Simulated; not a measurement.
Calculated ¹¹⁹Sn Mössbauer parameters for Cs₂SnH₆O₁₂

Cell: a measured structure from the Crystallography Open Database (COD), ions relaxed with PBE at fixed cell.

Space group P-3 (No. 147); a = 7.5575, c = 5.1050 Å, γ = 120.00°.

| site | Wyckoff | site symmetry | x | y | z |
| --- | --- | --- | --- | --- | --- |
| Cs | 2d | 3.. | 0.6667 | 0.3333 | 0.6118 |
| Sn | 1b | -3.. | 0.0000 | 0.0000 | 0.5000 |
| H | 6g | 1 | 0.2978 | 0.0270 | 0.9995 |
| O10 | 6g | 1 | 0.2635 | 0.1881 | 0.2705 |
| O16 | 6g | 1 | 0.3628 | 0.0754 | 0.1785 |

One atom of each set is listed.

All values are calculated (DFT, r2SCAN, plane waves and PAW, scalar-relativistic, 500 eV cutoff, Γ-centred 5×5×6 k-points, Fermi–Dirac smearing 0.05 eV), not measured.

Isomer shifts (against SnO₂) follow from the electron density at the nucleus, δ = α(ρ − ρ₀), with α = 0.093 mm s⁻¹ a₀³ and ρ₀ = 183072.84 a₀⁻³ from a line fitted to 8 measured compounds at this level of theory (rms miss 0.14 mm/s). ΔE_Q = ½eQV_zz(1 + η²/3)^½ with Q = -0.132 b for the 23.9 keV state.

Problem. Where do the absorption lines lie?

Solution. Sn (1 atom a cell): δ = 0.62, |ΔE_Q| = 0.06 mm/s, a doublet too narrow to resolve, seen as one line at 0.62 mm/s.

The largest force is 0.4 eV/Å, so the atoms aren't at the calculated equilibrium and relaxing them would move these values. Without spin–orbit coupling (the program notes it for Sn) the gradients can shift by some per cent, and by up to a factor of two, as the program warns. With these PAW files V_zz is typically within 2 to 3 % of all-electron values, but misses above 10 % occur on Sn. The entry's hydrogen positions were far off; the other atoms hardly move on relaxation.

Time and hardware: the run behind this (21 atoms in its input) took 80 s of wall time on one thread of Arm Neoverse V2. Launch command: `dft run input.yaml --threads 1 --pin off --max-ram 3072MiB --backend cpu --events-out ev --progress --plain --runs-dir out`. The host was shared, and the program was a development build.
